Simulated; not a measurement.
**Wurtzite AlAs, cell of 4 atoms**

Aim: the perfect cell at several levels of theory (PBEsol, HSE06 and r²SCAN), as the reference that defects and stacks are counted from.

Program: unnamed code, PAW, plane waves. These are calculated values, not measurements.

### 1 The system as built

4 atoms (2 Al, 2 As); a = 4.004 Å, b = 4.004 Å, c = 6.579 Å, α = 90.00°, β = 90.00°, γ = 120.00°.

Steps to follow: (2) PBEsol single point at a 7×7×4 mesh, on 8 threads of Arm Neoverse-V1; (3) HSE06 single point at a 7×7×4 mesh, on 8 threads of Arm Neoverse-V1; (4) r²SCAN single point at a 7×7×4 mesh, on 8 threads of Arm Neoverse-V1.

### 2 PBEsol on the given atoms

Input file in.yaml:

```yaml
crystal:
  lattice:
    - [4.004095, 0.000000, 0.000000]
    - [-2.002047, 3.467648, 0.000000]
    - [0.000000, 0.000000, 6.578885]
  atoms:
    - { symbol: Al, position: [0.333333, 0.666667, 0.000208] }
    - { symbol: Al, position: [0.666667, 0.333333, 0.500208] }
    - { symbol: As, position: [0.333333, 0.666667, 0.374792] }
    - { symbol: As, position: [0.666667, 0.333333, 0.874792] }
kpoints:
  mp_grid: { grid: [7, 7, 4] }
  band_path: { path: [VBM, CBM], npoints: 2 }
hamiltonian:
  xc: pbesol
scf:
  occupations: { method: fermi_dirac, width: 0.01 }
output:
  forces: true
  eigenvalues: true
  stress: true
  populations: true
```

Launch:

```sh
dft run in.yaml --threads 8 --pin off --max-ram 17100MiB --runs-dir r --events-out ev --progress --plain
```

The log of the run:

```text
Pseudopotentials: kind: paw
Functional definition: PBEsol
  exchange = pbesol_x
  correlation = pbesol_c
Crystal: 4 atoms, lattice volume = 91.346 Å³
Basis set: ecut = 420 eV, 1785 PW (Γ), exchange–correlation on 54×54×90 points (8 copies of the dense FFT grid, shifted against one another)
Bands: 22, of which v1, the nominal top of the filled ones, is band 18 counted from 1 (17 counted from 0)
Symmetry: 12 space group operations
Space group: P63mc (ITA 186), of the structure as read, at distance tolerance 4.5e-5 Å
k-points: 24 of 196 (time reversal used)
Non-local potential: Al, projectors of the file, l = 0: 2, l = 1: 2, l = 2: 1
Non-local potential: As, projectors of the file, l = 0: 2, l = 1: 2, l = 2: 3, l = 3: 1
PAW form: soft (Blöchl's): semilocal exchange-correlation on the pseudo side does not see the compensation charge
PAW frozen core: Al, regenerated for the run's functional, and the local potential with it (the file was generated under x = pbe(κ = 0.804, μ = 0.2195149727645171), c = pbe(β = 0.06672455060314922))
PAW frozen core: As, regenerated for the run's functional, and the local potential with it (the file was generated under x = pbe(κ = 0.804, μ = 0.2195149727645171), c = pbe(β = 0.06672455060314922))
PAW one-centre angular grid: Al, 110 points (default); XC on 64 Gauss nodes
PAW one-centre angular grid: As, 590 points (default); XC on 64 Gauss nodes
Initial density: superposition of atomic densities (neutral atoms: chi_scale 0, normalization atom), corrected by the library's trained network
Initial wavefunctions: pseudopotential atomic-orbital guess
Functional: x = pbesol(κ = 0.804, μ = 0.12345679012345678), c = pbesol(β = 0.046)
SCF iter   1: F=—  HF=-10676.867760 eV  |F-HF|=—  |Δ(HF+E_count)|=         —  Δρ=2.42e-3  dr2=9.14e-3  ethr=1.77e-3  ⟨swp⟩=6.3  Hψ=2632  notcnv=0
preconditioner: auto → Resta (q_TF=auto, 2.336 Å⁻¹)  ε∞=4.5  [insulator: Δε(μ)=1.691 eV  Ē_g=8.319 eV  σ=0.010 eV  W_gap=1.00  n_scr=22 (ndim 8)  ℏωp=15.5 eV  f_vac=0.018  D(μ)=0.00/eV (n_scr^D=0)  ε∞_Penn≈4.5]
SCF iter   2: F=—  HF=-10676.865183 eV  |F-HF|=—  |Δ(HF+E_count)|=   2.58e-3  Δρ=1.42e-3  dr2=3.05e-3  ethr=2.54e-5  ⟨swp⟩=2.9  Hψ=1216  notcnv=0
SCF iter   3: F=—  HF=-10676.864794 eV  |F-HF|=—  |Δ(HF+E_count)|=   3.89e-4  Δρ=3.93e-4  dr2=2.83e-4  ethr=8.46e-6  ⟨swp⟩=3.0  Hψ=816  notcnv=0
SCF iter   4: F=—  HF=-10676.864794 eV  |F-HF|=—  |Δ(HF+E_count)|=   6.42e-7  Δρ=1.20e-4  dr2=1.53e-5  ethr=7.85e-7  ⟨swp⟩=3.0  Hψ=1055  notcnv=0
SCF iter   5: F=—  HF=-10676.864801 eV  |F-HF|=—  |Δ(HF+E_count)|=   6.92e-6  Δρ=2.68e-5  dr2=7.04e-7  ethr=4.25e-8  ⟨swp⟩=2.0  Hψ=960  notcnv=0
SCF iter   6: F=-10676.864801 eV  HF=-10676.864801 eV  |F-HF|=1.35e-7  |Δ(HF+E_count)|=   1.54e-7  Δρ=7.74e-6  dr2=6.78e-8  ethr=2.78e-10  ⟨swp⟩=5.8  Hψ=2409  notcnv=0
SCF 1 converged in 6 iterations: F = -10676.864801 eV  dr2 = 6.78e-8
NSCF: frozen V_eff on 28 k-points
NSCF: frozen V_eff on 28 k-points
NSCF: frozen V_eff on 28 k-points
NSCF: frozen V_eff on 28 k-points
NSCF: frozen V_eff on 4 k-points
NSCF: frozen V_eff on 16 k-points
NSCF: frozen V_eff on 10 k-points
NSCF: frozen V_eff on 11 k-points
NSCF: frozen V_eff on 11 k-points
NSCF: frozen V_eff on 8 k-points
NSCF: frozen V_eff on 2 k-points
NSCF: frozen V_eff on 8 k-points
NSCF: frozen V_eff on 2 k-points
NSCF: frozen V_eff on 3 k-points
SCF converged after 6 iterations
Free energy (F): -10676.864801 eV
Harris-Foulkes:  -10676.864801 eV  (|F-HF|=1.35e-7)
Internal energy: -10676.864801 eV  (E = F + TS)
E sigma→0 (E₀):  -10676.864801 eV
Fermi energy:    7.148964 eV
--- Per-component energies (eV) ---
  E_band       = -539.437891
  E_kinetic    = 253.136927
  E_local      = -4246.652385  (includes V_loc(G=0)·N_el)
  E_nonlocal   = -1315.333527
  E_hartree    = 2266.383637
  E_xc         = -235.894574
  E_vxc        = -216.586225  (∫ρ·V_xc dr)
  E_paw        = -4496.494212  (= ΣΔE_a)
  E_vpaw       = 453.226984  (= ΣTr[D̂ρ^β])
  E_aug_tail   = 0.000011  (compensation charges beyond the density's cutoff)
  E_ewald      = -2903.981815
  E_core_change = 1.971135  (= ΣΔE_core)
  E_smearing   = -0.000000  (= −TS)
  E_closure    = -0.000000  (closes the sum)
  Σ components = -10676.864801   (vs F -10676.864801, Δ=0.00e0)
--- Forces (eV/Å), atoms counted from 1 ---
  atom   1  Al     0.00000000    -0.00000000     0.00088363
  atom   2  Al    -0.00000000     0.00000000     0.00088363
  atom   3  As     0.00000000     0.00000000    -0.00087131
  atom   4  As    -0.00000000    -0.00000000    -0.00087131
  max |Σ_I F_I| component: 2.46e-5 eV/Å
--- Stress (GPa, compression-positive) ---
        0.006832       0.000000       0.000000
        0.000000       0.006832      -0.000000
        0.000000       0.000000      -0.018167
  P = ⅓ Tr σ = -0.0015 GPa (-0.015 kbar)
--- Band table (eV; the first three rows and the last of 24) ---
  k-point 0: bands = ["-28.2065", "-28.2062", "-28.2037", "-28.2037", "-28.2032", "-28.2032", "-28.1938", "-28.1938", "-28.1933", "-28.1933", "-5.6620", "-4.2570", "0.6239", "5.3250", "5.3250", "6.1714", "6.2956", "6.2956", "8.0095", "8.2194", "10.2478", "10.2478"]
  k-point 1: bands = ["-28.2064", "-28.2062", "-28.2037", "-28.2037", "-28.2033", "-28.2033", "-28.1938", "-28.1938", "-28.1933", "-28.1933", "-5.5102", "-4.5463", "1.2503", "4.7230", "5.4433", "5.4433", "6.1231", "6.1231", "8.2155", "9.1733", "10.3850", "10.3850"]
  k-point 2: bands = ["-28.2063", "-28.2063", "-28.2035", "-28.2035", "-28.2035", "-28.2035", "-28.1935", "-28.1935", "-28.1935", "-28.1935", "-5.0893", "-5.0893", "2.7791", "2.7791", "5.7570", "5.7570", "5.7570", "5.7570", "8.7806", "8.7806", "10.8214", "10.8214"]
  k-point 23: bands = ["-28.2056", "-28.2056", "-28.2034", "-28.2034", "-28.2030", "-28.2030", "-28.1935", "-28.1935", "-28.1931", "-28.1931", "-3.8834", "-3.8834", "0.9612", "0.9612", "3.0344", "3.0344", "4.9173", "4.9173", "8.9682", "8.9682", "10.9379", "10.9379"]
--- Löwdin populations: 4 sites ---
  site symbol       q [e]
     0     Al      2.5946
     1     Al      2.5946
     2     As     15.3542
     3     As     15.3542
  spilling = 0.002843 (of n_electrons = 36.000000)
```

Wall time 3.4 s (8 threads of Arm Neoverse-V1, shared host); peak memory 0.42 GiB.

Top filled level 6.296 eV, lowest empty level 8.009 eV: 1.71 eV apart at a 7×7×4 mesh.

Between the zone's band edges, which the band path joins, the gap is 1.623 eV.

### 3 HSE06 single point

in.yaml: that of step 2 with these lines changed.

```diff
@@ -14,3 +14,3 @@
 hamiltonian:
-  xc: pbesol
+  xc: hse06
 scf:
@@ -20,3 +20,6 @@
   eigenvalues: true
-  stress: true
   populations: true
+  write_density: true
+  write_potential: true
+  elf: true
+  volumetric_format: npy
```

Launch:

```sh
dft run in.yaml --threads 8 --pin off --max-ram 17100MiB --runs-dir r --events-out ev --progress --plain
```

The log of the run:

```text
[... 1 set-up line as earlier in the session ...]
Functional definition: HSE06
  parameter a = 0.25
  parameter omega = 0.11/bohr
  exchange = pbe_x - a*pbe_x_sr(omega) + a*exact_x_sr(omega)
  correlation = pbe_c
Crystal: 4 atoms, lattice volume = 91.346 Å³
Basis set: ecut = 420 eV, 1785 PW (Γ), exchange–correlation on 54×54×90 points (8 copies of the dense FFT grid, shifted against one another)
Bands: 22, of which v1, the nominal top of the filled ones, is band 18 counted from 1 (17 counted from 0)
[... 2 set-up lines as earlier in the session ...]
k-points: 24 of 196 (time reversal used)
[... 9 set-up lines as earlier in the session ...]
Functional: x = pbe(κ = 0.804, μ = 0.2195149727645171), c = pbe(β = 0.06672455060314922), warm-up for x = pbe(κ = 0.804, μ = 0.2195149727645171) + 0.25 (exact − pbe) at short range (hse, ω = 0.20786987370883472 Å⁻¹), c = pbe(β = 0.06672455060314922); HSE06 as pw.x's `hse` composes it (authors' and Libxc's form: `xc: wpbeh`)
SCF iter   1: F=—  HF=-10789.185129 eV  |F-HF|=—  |Δ(HF+E_count)|=         —  Δρ=1.29e-3  dr2=2.90e-3  ethr=1.77e-3  ⟨swp⟩=8.6  Hψ=2305  notcnv=0
preconditioner: auto → none  [insulator: Δε(μ)=1.778 eV  Ē_g=8.377 eV  σ=0.010 eV  W_gap=1.00  n_scr=22 (ndim 8)  ℏωp=15.5 eV  f_vac=0.018  D(μ)=0.00/eV (n_scr^D=0)]
iter 2 solved again at ethr=5.13e-7 eV; its pass at ethr=8.05e-6 eV (dr2=1.85e-4 eV) is discarded
SCF iter   2: F=-10789.185120 eV  HF=-10789.185092 eV  |F-HF|=2.81e-5  |Δ(HF+E_count)|=   3.73e-5  Δρ=4.46e-4  dr2=1.88e-4  ethr=5.13e-7  ⟨swp⟩=3.0  Hψ=2944  notcnv=0  defer=5
SCF 1 stopped early in 2 iterations: F = -10789.185120 eV  dr2 = 1.88e-4
Initial density: handed on by an earlier stage of this run
Initial wavefunctions: those handed on with the density
Functional: x = pbe(κ = 0.804, μ = 0.2195149727645171) + 0.25 (exact − pbe) at short range (hse, ω = 0.20786987370883472 Å⁻¹), c = pbe(β = 0.06672455060314922); HSE06 as pw.x's `hse` composes it (authors' and Libxc's form: `xc: wpbeh`)
Exchange kernel: α = 0.2500, screened, ω = 0.2079 Å⁻¹, Wigner–Seitz truncation, v(0) = 1046.9094 eV·Å³, q-mesh 7×7×4, nearest image of the exchange supercell L = 26.32 Å, pair-density grid 20×20×30, without the augmentation charges, whose exchange is taken in its separable form by FFT convolution over the k-point mesh (sized by the pseudopotential files, 24×24×45 at the most), smooth part of the e [...]
Frozen-core exchange: fock
SCF iter   1: F=—  HF=-10792.647522 eV  |F-HF|=—  |Δ(HF+E_count)|=         —  Δρ=4.15e-3  dr2=1.16e-2  ethr=5.22e-6  ⟨swp⟩=6.6  Hψ=2458  notcnv=0
preconditioner: auto → none  [insulator: Δε(μ)=2.457 eV  Ē_g=9.623 eV  σ=0.010 eV  W_gap=1.00  n_scr=22 (ndim 8)  ℏωp=15.5 eV  f_vac=0.018  D(μ)=0.00/eV (n_scr^D=0)]
SCF iter   2: F=—  HF=-10792.630397 eV  |F-HF|=—  |Δ(HF+E_count)|=   1.71e-2  Δρ=1.94e-3  dr2=2.67e-3  ethr=5.22e-6  ⟨swp⟩=4.2  Hψ=2056  notcnv=0
SCF iter   3: F=—  HF=-10792.629945 eV  |F-HF|=—  |Δ(HF+E_count)|=   4.52e-4  Δρ=8.53e-4  dr2=8.91e-4  ethr=4.49e-6  ⟨swp⟩=3.0  Hψ=1168  notcnv=0
SCF iter   4: F=—  HF=-10792.638391 eV  |F-HF|=—  |Δ(HF+E_count)|=   8.45e-3  Δρ=7.80e-4  dr2=2.13e-4  ethr=6.81e-7  ⟨swp⟩=4.8  Hψ=2115  notcnv=0
SCF iter   5: F=—  HF=-10792.638309 eV  |F-HF|=—  |Δ(HF+E_count)|=   8.20e-5  Δρ=3.25e-4  dr2=4.27e-5  ethr=5.73e-7  ⟨swp⟩=2.0  Hψ=961  notcnv=0
SCF iter   6: F=—  HF=-10792.638291 eV  |F-HF|=—  |Δ(HF+E_count)|=   1.85e-5  Δρ=6.49e-5  dr2=1.64e-5  ethr=9.88e-8  ⟨swp⟩=3.0  Hψ=1204  notcnv=0
SCF iter   7: F=-10792.638431 eV  HF=-10792.638433 eV  |F-HF|=1.41e-6  |Δ(HF+E_count)|=   1.42e-4  Δρ=6.96e-5  dr2=3.55e-6  ethr=4.35e-9  ⟨swp⟩=5.0  Hψ=2040  notcnv=0
SCF 2 stopped early in 7 iterations: F = -10792.638431 eV  dr2 = 3.55e-6
  Residual-converged pass: ⟨swp⟩=2.9  Hψ=1139  notcnv=0  max |occ|·‖R‖ = 6.6e-6 eV (tolerance 6.7e-6 eV)  dr2=3.55e-6  dr2_onsite=6.22e-7  max |Δocc| = 0.0e0
[... from here the SCF cycle lines were not kept, up to the last twenty ...]
hybrid outer 1: dexx = +1.016e-2 eV, tail = 9.39e-5 eV
SCF iter   1: F=—  HF=-10792.638884 eV  |F-HF|=—  |Δ(HF+E_count)|=         —  Δρ=5.09e-5  dr2=1.57e-6  ethr=1.30e-6  ⟨swp⟩=4.0  Hψ=1127  notcnv=0
preconditioner: auto → none  [insulator: Δε(μ)=2.464 eV  Ē_g=9.623 eV  σ=0.010 eV  W_gap=1.00  n_scr=22 (ndim 8)  ℏωp=15.5 eV  f_vac=0.020  D(μ)=0.00/eV (n_scr^D=0)]
SCF iter   2: F=—  HF=-10792.638885 eV  |F-HF|=—  |Δ(HF+E_count)|=   5.16e-7  Δρ=8.02e-6  dr2=5.50e-7  ethr=3.16e-9  ⟨swp⟩=4.0  Hψ=1819  notcnv=0
SCF iter   3: F=—  HF=-10792.638887 eV  |F-HF|=—  |Δ(HF+E_count)|=   2.20e-6  Δρ=9.22e-6  dr2=7.06e-8  ethr=1.00e-10  ⟨swp⟩=4.4  Hψ=2007  notcnv=0
SCF iter   4: F=—  HF=-10792.638887 eV  |F-HF|=—  |Δ(HF+E_count)|=   1.05e-7  Δρ=4.33e-6  dr2=1.37e-8  ethr=1.00e-10  ⟨swp⟩=4.0  Hψ=1440  notcnv=0
SCF iter   5: F=—  HF=-10792.638887 eV  |F-HF|=—  |Δ(HF+E_count)|=   2.05e-9  Δρ=1.40e-6  dr2=1.52e-9  ethr=2.82e-11  ⟨swp⟩=3.1  Hψ=1111  notcnv=0
SCF iter   6: F=-10792.638887 eV  HF=-10792.638887 eV  |F-HF|=7.42e-10  |Δ(HF+E_count)|=   7.36e-9  Δρ=5.24e-7  dr2=5.04e-10  ethr=2.29e-12  ⟨swp⟩=4.3  Hψ=1364  notcnv=0  defer=2
SCF 3 converged in 6 iterations: F = -10792.638887 eV  dr2 = 5.04e-10
  Residual-converged pass: ⟨swp⟩=3.0  Hψ=1219  notcnv=0  max |occ|·‖R‖ = 6.0e-7 eV (tolerance 6.3e-7 eV)  dr2=5.07e-10  dr2_onsite=4.52e-10  max |Δocc| = 0.0e0
hybrid outer 2: dexx = +6.940e-7 eV, tail = 2.14e-8 eV, Δε = 3.53e-3 eV (about 1.09e-4 eV left of the loop's levels), ΔF = 2.85e-4 eV/Å (tail 1.15e-4)
NSCF: frozen V_eff on 28 k-points
NSCF: frozen V_eff on 28 k-points
NSCF: frozen V_eff on 28 k-points
NSCF: frozen V_eff on 28 k-points
NSCF: frozen V_eff on 16 k-points
NSCF: frozen V_eff on 10 k-points
NSCF: frozen V_eff on 16 k-points
NSCF: frozen V_eff on 16 k-points
NSCF: frozen V_eff on 8 k-points
NSCF: frozen V_eff on 2 k-points
NSCF: frozen V_eff on 8 k-points
NSCF: frozen V_eff on 2 k-points
NSCF: frozen V_eff on 3 k-points
hybrid SCF converged: 2 outer / 13 inner (+2 warm-up), last move |dexx| = 6.94e-7 eV, tail = 2.14e-8 eV
Stability not checked: this state was not tested for a lower state beside it, because the functional holds exact exchange (a hybrid, or Hartree-Fock), whose exchange loop this test does not read (fock_operator; see scf.lower_state_search)
Free energy (F): -10792.638885 eV
Harris-Foulkes:  -10792.638885 eV  (|F-HF|=7.42e-10)
Internal energy: -10792.638885 eV  (E = F + TS)
E sigma→0 (E₀):  -10792.638885 eV
Fermi energy:    7.190026 eV
--- Per-component energies (eV) ---
  E_band       = -625.407998
  E_kinetic    = 251.947557
  E_local      = -4242.885572  (includes V_loc(G=0)·N_el)
  E_nonlocal   = -1321.972245
  E_hartree    = 2270.362295
  E_xc         = -193.230592
  E_vxc        = -175.283389  (∫ρ·V_xc dr)
  E_exx        = -129.866414  (= α·E_x^exact, valence–valence)
  E_paw        = -4521.401929  (= ΣΔE_a)
  E_vpaw       = 581.794826  (= ΣTr[D̂ρ^β])
  E_aug_tail   = 0.000012  (compensation charges beyond the density's cutoff)
  E_ewald      = -2903.981815
  E_core_change = -1.610184  (= ΣΔE_core)
  E_smearing   = -0.000000  (= −TS)
  E_closure    = 0.000002  (closes the sum)
  Σ components = -10792.638885   (vs F -10792.638885, Δ=0.00e0)
--- Forces (eV/Å), atoms counted from 1 ---
  atom   1  Al     0.00000000     0.00000000    -0.00141796
  atom   2  Al     0.00000000    -0.00000000    -0.00141796
  atom   3  As     0.00000000    -0.00000000     0.00141951
  atom   4  As     0.00000000     0.00000000     0.00141951
  max |Σ_I F_I| component: 3.09e-6 eV/Å
--- Band table (eV; the first three rows and the last of 24) ---
  k-point 0: bands = ["-31.8959", "-31.8956", "-31.8932", "-31.8932", "-31.8928", "-31.8928", "-31.8831", "-31.8831", "-31.8826", "-31.8826", "-7.1765", "-5.5925", "-0.2455", "4.8938", "4.8938", "5.8261", "5.9633", "5.9633", "8.4934", "8.8613", "10.7685", "10.7685"]
  k-point 1: bands = ["-31.8959", "-31.8956", "-31.8932", "-31.8932", "-31.8928", "-31.8928", "-31.8830", "-31.8830", "-31.8827", "-31.8827", "-7.0067", "-5.9219", "0.4673", "4.3511", "5.0246", "5.0246", "5.7739", "5.7739", "8.7137", "9.7934", "10.9146", "10.9146"]
  k-point 2: bands = ["-31.8957", "-31.8957", "-31.8930", "-31.8930", "-31.8930", "-31.8930", "-31.8828", "-31.8828", "-31.8828", "-31.8828", "-6.5349", "-6.5349", "2.1947", "2.1947", "5.3709", "5.3709", "5.3709", "5.3709", "9.3226", "9.3226", "11.3795", "11.3795"]
  k-point 23: bands = ["-31.8951", "-31.8951", "-31.8928", "-31.8928", "-31.8925", "-31.8925", "-31.8827", "-31.8827", "-31.8825", "-31.8825", "-5.1663", "-5.1663", "0.1175", "0.1175", "2.4519", "2.4519", "4.4615", "4.4615", "9.4516", "9.4516", "11.5017", "11.5017"]
--- Löwdin populations: 4 sites ---
  site symbol       q [e]
     0     Al      2.5635
     1     Al      2.5635
     2     As     15.3808
     3     As     15.3808
  spilling = 0.003093 (of n_electrons = 36.000000)
```

It took 17 min on 8 threads of Arm Neoverse-V1, shared host; peak memory 3.2 GiB.

Spacing of the frontier levels at a 7×7×4 mesh: 2.46 eV (5.963 to 8.428 eV).

Between the zone's band edges, which the band path joins, the gap is 2.399 eV.

Density in a lattice plane of the grid's cell (edges 4.00 and 6.58 Å, at 0.333 of the third edge), which holds Al and As.

Ten even steps from ' ' (0.03 e/Å³) to '@' (24.22 e/Å³):
```
                ..::::      
                ==@@##::    
                ==@@%%::    
                ..::::      
                            
                            
                            
                            
                            
                            
                            
                            
                            
                            
                            
                            
                            
                            
                            
                            
```
Columns run along the first of these edges and rows up along the second, over one cell in 14 and 20 even steps from the bottom left corner. Atoms in the plane (fractional): Al at (0.67, 0.50), As at (0.67, 0.87).

ELF in the same plane.

Ten even steps from ' ' (0.02) to '@' (0.92):
```
%%**--==##%%%%##++--==++##%%
%%++----**%%##**::....--**%%
##==::::++####++::....--**##
++::....--******++--==++****
--..    ::==**############**
::      ..--**%%@@@@@@@@##++
..        ::==##@@@@@@@@**--
::........::--==++++++++==--
++========++==..        ::==
####****####**::  ....  ==##
%%########%%%%++      ..##%%
%%##****##%%%%**::    --##%%
##********##**++--::::==**##
++++++++++++==--::....::--==
--==++++==--::..        ..::
::--====--..              ..
..::::::::..                
::::::::::::::------------::
++--::::--++******++++******
##++----**%%%%##********##%%
```
Columns run along the first of these edges and rows up along the second, over one cell in 14 and 20 even steps from the bottom left corner. Atoms in the plane (fractional): Al at (0.67, 0.50), As at (0.67, 0.87).

Both are smooth fields of the valence electrons: close to the nuclei they are not physical.

The highest ELF values outside the cores: 0.93 on the Al–As line, 1.1 Å from Al.

[end of part 1 of 2]
